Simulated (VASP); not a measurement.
**LaTe: relaxation of cell and atoms with PBE**

Crystal: LaTe.

```xyz
2
Lattice="0.0000 3.2150 3.2150 3.2150 0.0000 3.2150 3.2150 3.2150 0.0000" Properties=species:S:1:pos:R:3 pbc="T T T"
La    0.0000    0.0000    0.0000
Te    3.2150    3.2150    3.2150
```

The cell was built by a generator and needn't be a form met in nature.

- Program: VASP 6.6.1
- Task: relaxation of cell and atoms
- Functional: PBE
- Potentials or basis: VASP PAW PBE potentials, release 64 (La, Te)
- Cutoff: 600 eV
- k mesh: 20 × 20 × 20
- Occupations: fermi-dirac, width 0.05 eV
- Spin: no spin polarisation
- Dipole correction: no
- Further INCAR settings: ALGO = Fast; EDIFF = 1e-06; IBRION = 2; EDIFFG = -0.005; NSW = 80; ISIF = 3

The relaxed volume is 34.08 Å³/atom. The relaxed cell is a = 4.585 Å, b = 4.585 Å, c = 4.585 Å, α = 60.00°, β = 60.00°, γ = 60.00°, the space group after relaxing (to 0.05 Å) is Fm-3m (No. 225) and the energy gained by relaxing is 3.8 meV/atom. The ionic steps are 3 and the pressure after relaxing is 0.0 GPa. The band gap on the k mesh is none (metal or under the smearing width).

Step by step:
```tsv
step	energy change (eV)	largest force (eV/Å)	pressure (GPa)	volume (Å³)
1	0.0000	0.0000	1.46	66.46
2	-0.0036	0.0000	-0.98	69.43
3	-0.0075	0.0000	0.01	68.16
```

Final structure:
```
CELL_PARAMETERS angstrom
0.00000 3.24207 3.24207
3.24207 0.00000 3.24207
3.24207 3.24207 0.00000
ATOMIC_POSITIONS crystal
La 0.00000 0.00000 0.00000
Te 0.50000 0.50000 0.50000
```

Levels at points of the mesh, in eV from the Fermi level:
| k point | band 6 | band 7 | band 8 | band 9 | band 10 | band 11 | band 12 |
| --- | --- | --- | --- | --- | --- | --- | --- |
| (0.00, 0.00, 0.00) | -2.34 | -2.34 | -2.34 | -0.01 | -0.01 | -0.01 | 0.63 |
| (0.50, 0.00, 0.00) | -5.20 | -3.87 | -3.87 | 0.75 | 1.09 | 1.10 | 1.30 |
| (0.50, 0.50, 0.00) | -3.70 | -2.76 | -2.76 | -1.56 | 1.19 | 1.24 | 1.26 |

Run time: 20 min on 1 thread of Intel(R) Xeon(R) Platinum 8375C CPU @ 2.90GHz (Ice Lake) (shared host), peak memory 0.54 GiB.

Spin-orbit coupling is left out, which matters for the levels of La, Te.
